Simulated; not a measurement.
These are results of an electronic-structure code, DFT PBE, scalar-relativistic, plane waves, PAW, not measurements. Settings: cutoff 420 eV, Γ-centred meshes spaced at most about 0.3 Å⁻¹, and about 0.25 Å⁻¹ or finer for metals (2π included), Gaussian smearing. Spin is collinear in cells that carry moments; the others ran without spin or lost their moments.

These are static total energies at zero pressure.

Two forms of ZrSc₃F₂ were relaxed alike.

1. (no moments)

Space group Pmmm (No. 47). a = 2.970 Å, b = 5.262 Å, c = 8.249 Å, α = 90.00°, β = 90.00°, γ = 90.00°
```csv
atom,site,symmetry,x,y,z
Zr,1b,mmm,0.5000,0.0000,0.0000
Sc,2q,mm2,0.0000,0.0000,0.3258
Sc,1e,mmm,0.0000,0.5000,0.0000
F,2p,m2m,0.5000,0.7799,0.5000
```

2. (parallel moments up to 0.2 μB)

Space group P6/mmm (No. 191). a = 6.602 Å, b = 6.602 Å, c = 2.779 Å, α = 90.00°, β = 90.00°, γ = 120.00°
```csv
atom,site,symmetry,x,y,z
Sc,3g,mmm,0.5000,0.0000,0.5000
Zr,1a,6/mmm,0.0000,0.0000,0.0000
F,2c,-6m2,0.3333,0.6667,0.0000
```

**Question.** Which would you expect to be lower, and how large is the difference?

**Answer.** Cell 1 is lower, by 12 meV/atom. Cell 1 has space group Pmmm (No. 47), 21.5 Å³/atom and no gap on its mesh; cell 2 has space group P6/mmm (No. 191), 17.5 Å³/atom and no gap. Counting F atoms around Sc and Zr (those within 1.25 times the shortest such distance or 1.15 times the sum of covalent radii, 1.27 where that leaves under three; a plus sign parts nearer from farther groups; the shortest distance is added where it exceeds 1.18 times the sum of covalent radii; a slash parts the counts of unlike sites), cell 1 has Zr 4+8 from 4.3 Å, Sc 4/8 from 4.6 Å and cell 2 has Zr 6+12 from 3.8 Å, Sc 4. Their magnetic states differ too. The lower one is the more open, so pressure narrows the difference. In cell 1, Zr has 2 Zr at 2.97 Å and 8 Sc at 3.02–3.07 Å; Sc on a site of symmetry mm2 has 4 F at 2.37 Å, 3 Sc at 2.87–2.97 Å and 2 Zr at 3.07 Å; F is surrounded by 1 F at 2.32 Å, 4 Sc at 2.37 Å and 3 F at 2.95–2.97 Å; 1 more site not described. In cell 2, Sc has 4 F at 2.36 Å, 2 Sc at 2.78 Å, 4 Sc at 3.30 Å and 4 Zr at 3.58 Å; Zr is surrounded by 2 Zr at 2.78 Å and 12 Sc at 3.58 Å; around F lie 6 Sc at 2.36 Å and 2 F at 2.78 Å. Both come from invented guesses. The lowest form computed isn't among them: it has space group P4mm (No. 99), 18.3 Å³/atom and lies 0.31 eV/atom below the best shown.

For metals, differences of a few meV/atom aren't resolved. In Pmmm an odd number of electrons in the primitive cell allows no gap without spin; a larger cell or a magnetic state could open one. A magnetic state wasn't ruled out in cells without spin, among them Pmmm. Another magnetic order may lie lower. Cells relaxed within their symmetry can be saddle points. Some candidate types were left out of the draw beforehand, so a known form may be missing.
